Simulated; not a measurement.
Geometry optimisation: input, command and trajectory.

```yaml
crystal:
  lattice:
    - [4.4492991296, 0.0, 0.0]
    - [-2.2246495648, 3.8532060753, 0.0]
    - [0.0, 0.0, 7.773035442]
  atoms:
    - { symbol: Ta, position: [0.0, 0.0, 0.25] }
    - { symbol: Ta, position: [0.0, 0.0, 0.75] }
    - { symbol: Ta, position: [0.3333333333, 0.6666666667, 0.5833] }
    - { symbol: Ta, position: [0.6666666667, 0.3333333333, 0.0833] }
    - { symbol: Ta, position: [0.3333333333, 0.6666666667, 0.9167] }
    - { symbol: Ta, position: [0.6666666667, 0.3333333333, 0.4167] }
    - { symbol: O, position: [0.3333333333, 0.6666666667, 0.25] }
    - { symbol: O, position: [0.6666666667, 0.3333333333, 0.75] }
basis:
  ecutwfc: 420
kpoints:
  mp_grid: { grid: [6, 6, 2] }
hamiltonian:
  xc: pbe
scf:
  occupations: { method: gaussian, width: 0.1 }
  lower_state_search: "off"
output:
  forces: true
  stress: true
  eigenvalues: true
relax:
  adjacent_minimum: "off"
  f_tol: 0.04
  max_steps: 70
  cell: { stress_tol: 0.4 }
```

```bash
dft run input.yaml --threads 1 --pin off --max-ram 2560MiB --backend cpu --events-out ev --progress --plain --runs-dir out
```

Theory: DFT PBE, scalar-relativistic, plane waves, PAW.

Of 10 frames 9 are shown, positions in Å and forces in eV/Å; the SCF threshold varies from step to step. Steps run on the plane waves of an earlier cell, with a Pulay correction in the pressure. The basis is chosen afresh for the last frame, the zero of the energies, and at times for earlier ones too; energy and pressure step there, also at an unchanged geometry. Here that happened at step 8 (-3 meV/atom, 0.2 GPa); the frames before carry an error of that size.

```xyz
8
Lattice="4.4493 0.0000 0.0000 -2.2247 3.8532 0.0000 0.0000 0.0000 7.7730" Properties=species:S:1:pos:R:3:forces:R:3 pbc="T T T" step=1 free_energy_over_end_meV_per_atom=395.35 pressure_GPa=-4.77
Ta    0.0000    0.0000    1.9433    0.0000    0.0000    0.0000
Ta    0.0000    0.0000    5.8298    0.0000    0.0000    0.0000
Ta    0.0000    2.5688    4.5340    0.0000    0.0000   -3.1442
Ta    2.2247    1.2844    0.6475    0.0000    0.0000   -3.1442
Ta    0.0000    2.5688    7.1255    0.0000    0.0000    3.1442
Ta    2.2247    1.2844    3.2390    0.0000    0.0000    3.1442
O     0.0000    2.5688    1.9433    0.0000    0.0000    0.0000
O     2.2247    1.2844    5.8298    0.0000    0.0000    0.0000
8
Lattice="4.4117 0.0000 0.0000 -2.2058 3.8206 0.0000 0.0000 0.0000 7.4308" Properties=species:S:1:pos:R:3:forces:R:3 pbc="T T T" step=2 free_energy_over_end_meV_per_atom=180.02 pressure_GPa=1.52
Ta    0.0000    0.0000    1.8577    0.0000    0.0000    0.0000
Ta    0.0000    0.0000    5.5731    0.0000    0.0000    0.0000
Ta    0.0000    2.5471    4.1448    0.0000    0.0000   -0.2927
Ta    2.2058    1.2735    0.4294    0.0000    0.0000   -0.2927
Ta    0.0000    2.5471    7.0013    0.0000    0.0000    0.2927
Ta    2.2058    1.2735    3.2859    0.0000    0.0000    0.2927
O     0.0000    2.5471    1.8577    0.0000    0.0000    0.0000
O     2.2058    1.2735    5.5731    0.0000    0.0000    0.0000
8
Lattice="4.5046 0.0000 0.0000 -2.2523 3.9011 0.0000 0.0000 0.0000 7.0516" Properties=species:S:1:pos:R:3:forces:R:3 pbc="T T T" step=3 free_energy_over_end_meV_per_atom=69.90 pressure_GPa=4.71
Ta    0.0000    0.0000    1.7629    0.0000    0.0000    0.0000
Ta    0.0000    0.0000    5.2887    0.0000    0.0000    0.0000
Ta    0.0000    2.6007    3.8860    0.0000    0.0000   -0.1526
Ta    2.2523    1.3004    0.3603    0.0000    0.0000   -0.1526
Ta    0.0000    2.6007    6.6913    0.0000    0.0000    0.1526
Ta    2.2523    1.3004    3.1655    0.0000    0.0000    0.1526
O     0.0000    2.6007    1.7629    0.0000    0.0000    0.0000
O     2.2523    1.3004    5.2887    0.0000    0.0000    0.0000
8
Lattice="4.7038 0.0000 0.0000 -2.3519 4.0736 0.0000 0.0000 0.0000 6.6803" Properties=species:S:1:pos:R:3:forces:R:3 pbc="T T T" step=4 free_energy_over_end_meV_per_atom=10.05 pressure_GPa=3.09
Ta    0.0000    0.0000    1.6701    0.0000    0.0000    0.0000
Ta    0.0000    0.0000    5.0102    0.0000    0.0000    0.0000
Ta    0.0000    2.7157    3.6304    0.0000    0.0000    0.7529
Ta    2.3519    1.3579    0.2902    0.0000    0.0000    0.7529
Ta    0.0000    2.7157    6.3901    0.0000    0.0000   -0.7529
Ta    2.3519    1.3579    3.0499    0.0000    0.0000   -0.7529
O     0.0000    2.7157    1.6701    0.0000    0.0000    0.0000
O     2.3519    1.3579    5.0102    0.0000    0.0000    0.0000
8
Lattice="4.7232 0.0000 0.0000 -2.3616 4.0904 0.0000 0.0000 0.0000 6.7522" Properties=species:S:1:pos:R:3:forces:R:3 pbc="T T T" step=5 free_energy_over_end_meV_per_atom=4.49 pressure_GPa=-1.62
Ta    0.0000    0.0000    1.6881    0.0000    0.0000    0.0000
Ta    0.0000    0.0000    5.0642    0.0000    0.0000    0.0000
Ta    0.0000    2.7270    3.6937    0.0000    0.0000    0.0357
Ta    2.3616    1.3635    0.3176    0.0000    0.0000    0.0357
Ta    0.0000    2.7270    6.4347    0.0000    0.0000   -0.0357
Ta    2.3616    1.3635    3.0585    0.0000    0.0000   -0.0357
O     0.0000    2.7270    1.6881    0.0000    0.0000    0.0000
O     2.3616    1.3635    5.0642    0.0000    0.0000    0.0000
8
Lattice="4.7205 0.0000 0.0000 -2.3602 4.0881 0.0000 0.0000 0.0000 6.7144" Properties=species:S:1:pos:R:3:forces:R:3 pbc="T T T" step=6 free_energy_over_end_meV_per_atom=3.18 pressure_GPa=-0.11
Ta    0.0000    0.0000    1.6786    0.0000    0.0000    0.0000
Ta    0.0000    0.0000    5.0358    0.0000    0.0000    0.0000
Ta    0.0000    2.7254    3.6754    0.0000    0.0000    0.0396
Ta    2.3602    1.3627    0.3182    0.0000    0.0000    0.0396
Ta    0.0000    2.7254    6.3962    0.0000    0.0000   -0.0396
Ta    2.3602    1.3627    3.0390    0.0000    0.0000   -0.0396
O     0.0000    2.7254    1.6786    0.0000    0.0000    0.0000
O     2.3602    1.3627    5.0358    0.0000    0.0000    0.0000
8
Lattice="4.7252 0.0000 0.0000 -2.3626 4.0922 0.0000 0.0000 0.0000 6.7021" Properties=species:S:1:pos:R:3:forces:R:3 pbc="T T T" step=7 free_energy_over_end_meV_per_atom=3.08 pressure_GPa=-0.01
Ta    0.0000    0.0000    1.6755    0.0000    0.0000    0.0000
Ta    0.0000    0.0000    5.0266    0.0000    0.0000    0.0000
Ta    0.0000    2.7281    3.6703    0.0000    0.0000    0.0085
Ta    2.3626    1.3641    0.3193    0.0000    0.0000    0.0085
Ta    0.0000    2.7281    6.3829    0.0000    0.0000   -0.0085
Ta    2.3626    1.3641    3.0318    0.0000    0.0000   -0.0085
O     0.0000    2.7281    1.6755    0.0000    0.0000    0.0000
O     2.3626    1.3641    5.0266    0.0000    0.0000    0.0000
8
Lattice="4.7252 0.0000 0.0000 -2.3626 4.0922 0.0000 0.0000 0.0000 6.7021" Properties=species:S:1:pos:R:3:forces:R:3 pbc="T T T" step=8 free_energy_over_end_meV_per_atom=0.14 pressure_GPa=0.21
Ta    0.0000    0.0000    1.6755    0.0000    0.0000    0.0000
Ta    0.0000    0.0000    5.0266    0.0000    0.0000    0.0000
Ta    0.0000    2.7281    3.6703    0.0000    0.0000    0.0083
Ta    2.3626    1.3641    0.3193    0.0000    0.0000    0.0083
Ta    0.0000    2.7281    6.3829    0.0000    0.0000   -0.0083
Ta    2.3626    1.3641    3.0318    0.0000    0.0000   -0.0083
O     0.0000    2.7281    1.6755    0.0000    0.0000    0.0000
O     2.3626    1.3641    5.0266    0.0000    0.0000    0.0000
8
Lattice="4.7354 0.0000 0.0000 -2.3677 4.1010 0.0000 0.0000 0.0000 6.6884" Properties=species:S:1:pos:R:3:forces:R:3 pbc="T T T" step=10 free_energy_over_end_meV_per_atom=0.00 pressure_GPa=0.04
Ta    0.0000    0.0000    1.6721    0.0000    0.0000    0.0000
Ta    0.0000    0.0000    5.0163    0.0000    0.0000    0.0000
Ta    0.0000    2.7340    3.6631    0.0000    0.0000    0.0010
Ta    2.3677    1.3670    0.3189    0.0000    0.0000    0.0010
Ta    0.0000    2.7340    6.3695    0.0000    0.0000   -0.0010
Ta    2.3677    1.3670    3.0253    0.0000    0.0000   -0.0010
O     0.0000    2.7340    1.6721    0.0000    0.0000    0.0000
O     2.3677    1.3670    5.0163    0.0000    0.0000    0.0000
```

The start puts this composition into another compound's structure type, which needn't suit it. At the end the space group is P6_3/mmc (tolerance 0.05 Å).

Time: 31 s on 1 thread of Intel(R) Xeon(R) 6975P-C (Granite Rapids), with other jobs on the host, peak memory 0.47 GiB.

The k mesh is coarse. Spin–orbit coupling is left out, which can shift energies with elements as heavy as these.